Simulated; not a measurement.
**Calculated field gradients at the nuclei for PbO2**

The cell is a structure deposited in the COD, ions relaxed with PBE at fixed cell.

Space group Pbcn (No. 60); a = 4.9470, b = 5.9510, c = 5.4970 Å.

```
site  Wyckoff  site symmetry       x       y       z
  Pb       4c            .2.  0.0000  0.1809  0.2500
   O       8d              1  0.2607  0.4110  0.4327
```

One atom of each set is listed.

Computed with an electronic-structure code: DFT, r2SCAN, plane waves and PAW (field gradients read without the response of the frozen cores, which leaves them typically 4 to 6 % off), scalar-relativistic, 500 eV cutoff, Γ-centred 7×6×6 k-points, Fermi–Dirac smearing 0.05 eV.

C_Q = eQV_zz/h, which is 24.18 MHz for Q = 1 b and V_zz = 10²¹ V/m²; η = (V_xx − V_yy)/V_zz.

17O: I = 5/2, Q = -25.58 mb. Quadrupole moments are those of Pyykkö's year-2017 table.

| site | atoms | first shell | V_xx, V_yy, V_zz (10²¹ V/m²) | η | C_Q (MHz) |
| --- | --- | --- | --- | --- | --- |
| Pb | 4 | 6 O at 2.13–2.23 Å | 2.83, 4.01, -6.84 | 0.17 | – |
| O | 8 | 3 Pb at 2.13–2.23 Å; also 1 Pb at 3.26 Å | 3.16, 8.56, -11.71 | 0.46 | 7.24 |

At O V_zz stands upright on the plane through its three neighbours (within 4°).

Pb has no stable isotope with a ground-state quadrupole moment in the table, so no C_Q is given.

With no gap above 0.1 eV, as in a metal, the gradients can converge slowly in k. Spin–orbit coupling is left out, which by the program's warning shifts gradients at and beside heavy atoms such as Pb by some per cent, and by up to a factor of two. Semilocal functionals make gaps too small and can close them, so the real compound need not be a metal.

The run took 63 s of wall time (62 s of CPU time) and 1.1 GiB at its peak, on 1 thread of Intel Xeon 6975P-C (Granite Rapids) (x86_64; 16 cores open to the job, memory cap 3.0 GiB, no GPU), a shared host with a load of 0.9 a core.
